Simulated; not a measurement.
Computed with DFT PBE, scalar-relativistic, plane waves, PAW. All cells share a 420 eV cutoff and Γ-centred k meshes spaced about 0.3 Å⁻¹ or finer (0.25 for metals, 2π included). No spin polarisation in the final relaxations.

Each of these unrelaxed guesses is relaxed in cell and atoms within its symmetry. A guess keeps its type if space group and coordination stay and the shape of the cell changes little (axis ratios within about 15 %, angles within 6°); the volume may change.

1. HfZr2Se4

```
Zr Hf Se
1.0
     7.21000   -1.89000    0.00000
     7.21000    1.89000    0.00000
    -2.97364    0.00000    5.83609
Zr Hf Se
2 1 4
Cartesian
  2.9188 0.0000 1.4882
  8.5275 0.0000 4.3479
  0.0000 0.0000 0.0000
  5.1741 0.0000 0.1751
  6.2723 0.0000 5.6610
  0.3833 0.0000 2.6438
  11.0630 0.0000 3.1923
```

2. InTe4

```
In Te
1.0
     0.00000    4.75185    4.84411
     3.40736    0.00000    4.84411
     3.40736    4.75185    0.00000
In Te
1 4
Direct
  0.00000 0.00000 0.00000
  0.00000 0.50000 0.50000
  0.50000 0.00000 0.00000
  0.66799 0.66799 0.33201
  0.33201 0.33201 0.66799
```

3. Ge2As

```
Ge As
1.0
     1.96000    1.13161   10.40000
    -1.96000    1.13161   10.40000
     0.00000   -2.26321   10.40000
Ge As
4 2
Direct
  0.32020 0.32020 0.32020
  0.67980 0.67980 0.67980
  0.24130 0.24130 0.24130
  0.75870 0.75870 0.75870
  0.87600 0.87600 0.87600
  0.12400 0.12400 0.12400
```

4. Sn2Ge

```
Sn Ge
1.0
    -2.19500    2.19500    9.30000
     2.19500   -2.19500    9.30000
     2.19500    2.19500   -9.30000
Sn Ge
4 2
Direct
  0.08330 0.58330 0.50000
  0.41670 0.91670 0.50000
  0.33330 0.33330 0.00000
  0.66670 0.66670 0.00000
  0.00000 0.00000 0.00000
  0.75000 0.25000 0.50000
```

Question: Which guesses survive the relaxation?

Answer: Guesses 1, 3 and 4 keep their type.

```
guess  kept  start group  end group  V start (Å³/atom)  V end  b/a and c/a, end over start  nearest neighbours start  nearest neighbours end
    1   yes         C2/m       C2/m               22.7   22.7                   0.97, 1.03        Hf 6, Se 4/5, Zr 6      Hf 6, Se 4/5, Zr 6
    2    no         Fmmm       Fmmm               31.4   38.4                   1.22, 1.31                In 6, Te 2            In 8, Te 3/4
    3   yes         R-3m       R-3m               23.1   25.4                   1.00, 1.10                As 3, Ge 4              As 3, Ge 4
    4   yes     I4_1/amd   I4_1/amd               29.9   32.3                   1.00, 1.01                Ge 4, Sn 4              Ge 4, Sn 4
```

Neighbours count within 15 % of an atom's shortest distance; end groups are read at 0.02 Å (0.05 Å in metals).

Weakly bound directions are ill-defined at this level, which has no dispersion term (Ge2As R-3m). Spin–orbit coupling, which can matter for Hf and Te, is left out. In InTe4 Fmmm an odd number of electrons in the primitive cell allows no gap without spin; a larger cell or a magnetic state could open one. A magnetic state wasn't ruled out in cells without spin, among them InTe4 Fmmm. Cells relaxed within their symmetry can be saddle points. Bands overlap only slightly here, and a semilocal functional can close a small real gap.

In counts of neighbours, a slash parts the counts of unlike sites.

Run times: 8 of the runs behind this (PBE cell relaxation; inputs of 5 to 7 atoms) took 45 s to 26 min of wall time each (median 3.4 min), on one thread of Intel Xeon at 2.5 GHz (Skylake/Cascade Lake) or Intel Xeon at 2.7 GHz. Launch command: `dft run input.yaml --threads 1 --pin off --max-ram 2560MiB --backend cpu --events-out ev --progress --plain --runs-dir out`. The hosts were shared, so the times are rough. The program was a development build.
